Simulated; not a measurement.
Two free-standing sheets computed with a PAW code: MoGe₂N₄ (MoSi2N4-type monolayer, relaxed with r2SCAN, a = 2.999 Å); SnO₂ (2H monolayer, relaxed with r2SCAN, a = 3.062 Å). Levels count from the vacuum; they are Kohn-Sham or hybrid levels of free sheets, without interface dipoles, strain from stacking or quasiparticle shifts. All cells are spin-unpolarised, without nuclear motion, and some may be hypothetical.

| level | MoGe₂N₄ valence top (eV) | MoGe₂N₄ conduction bottom (eV) | SnO₂ valence top (eV) | SnO₂ conduction bottom (eV) |
| --- | --- | --- | --- | --- |
| PBE | -5.40 | -4.34 | -8.41 | -7.74 |
| r2SCAN | -5.55 | -4.45 | -8.86 | -7.81 |
| HSE06 | -5.90 | -4.45 | -9.70 | -7.72 |
| PBE0 | -6.25 | -4.15 | -10.11 | -7.40 |

(1) Work out the band offsets of the pair with HSE06.

(2) Which type of alignment is that, and where do carriers collect?

(3) What is the lattice mismatch?

(4) Do the edges of SnO₂ straddle the water redox levels at pH 0, −4.44 and −5.67 eV?

Results:

(1) Valence offset: -5.90 − (-9.70) = 3.80 eV, with MoGe₂N₄ on top. Conduction offset: |-4.45 − (-7.72)| = 3.27 eV, with SnO₂ lower.

(2) Type III: the conduction bottom of SnO₂ lies 1.82 eV below the valence top of MoGe₂N₄, so charge would flow and shift the levels. All levels in the table give this type.

(3) (3.062 − 2.999)/2.999 = +2.1 %, so a stack forms a moiré pattern or strains both layers.

(4) The conduction bottom, -7.72 eV, lies 3.28 eV below H⁺/H₂, and the valence top, -9.70 eV, 4.03 eV below O₂/H₂O: no.

Where an edge lies off the special points, it is a point of the mesh or the k point where a search put PBE's edge or least direct gap, reused for the other functionals, whose own edges may lie a little apart; PBE's own value is read along its path and can be a few hundredths of an eV high.

The meshes of the hybrids are coarse, so their gaps aren't converged to the digits shown.

For some runs the program warns that the potential is rough where the density is thin, which bears on empty states near the vacuum.

Cost: 12 timed runs behind this (inputs of 3 to 7 atoms) needed 10 s to 1.9 min of wall time each (median 30 s), on 1 to 4 threads of AMD EPYC 7R13 (Zen 3) or Arm Neoverse V2, plus one NVIDIA H100 GPU for 4 of the runs. Among them: PBE band structure (2 runs), 10 to 13 s each on 1 to 4 threads; HSE06 single point (2 runs), 47 s to 1.8 min each on 1 to 4 threads, plus one NVIDIA H100 GPU for one of the runs. Launch command of the longest: `dft run input.yaml --threads 4 --pin off --max-ram 5529MiB --backend cpu --events-out ev --progress --plain --runs-dir out`. This isn't a like-for-like benchmark. The hosts were shared, and the program was a development build.
